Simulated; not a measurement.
All numbers below come from DFT PBE, scalar-relativistic, plane waves, PAW. All cells share a 420 eV cutoff and Γ-centred k meshes spaced at most about 0.3 Å⁻¹ (about 0.25 or finer for metals, 2π included). No spin polarisation.

All energies are static (0 K, no zero-point motion).

Task: Which of these relaxed structures of GaP2 is the lowest in energy?
A.

Space group Fd-3m:1 (No. 227). a = 7.420 Å, b = 7.420 Å, c = 7.420 Å, α = 90.00°, β = 90.00°, γ = 90.00°
```
atom  site  symmetry       x       y       z
  Ga    8b      -43m  0.0000  0.0000  0.5000
   P   16c      .-3m  0.1250  0.1250  0.1250
```

B.

Space group Pnnm (No. 58). a = 4.960 Å, b = 6.126 Å, c = 3.641 Å, α = 90.00°, β = 90.00°, γ = 90.00°
```tsv
atom	site	symmetry	x	y	z
Ga	2c	..2/m	0.5000	0.0000	0.5000
P	4g	..m	0.1658	0.1069	0.0000
```

Result: B. The other, A, lies 0.49 eV/atom higher. Forms: B marcasite type, Pnnm; A cubic Laves (C15) type, Fd-3m. Counting P atoms around Ga (those within 1.25 times the shortest such distance or 1.15 times the sum of covalent radii, 1.27 where that leaves under three; the shortest distance is added where it exceeds 1.18 times the sum of covalent radii): B has Ga 6; A has Ga 12 from 3.1 Å. B holds P–P pairs (shortest 2.10 Å); in A the shortest P–P distance is 2.62 Å, near bonding range too. Both come from invented guesses.

Cells relaxed within their symmetry can be saddle points. Some structure types and database cells were kept out of the candidates from the start, so a known form may be missing.
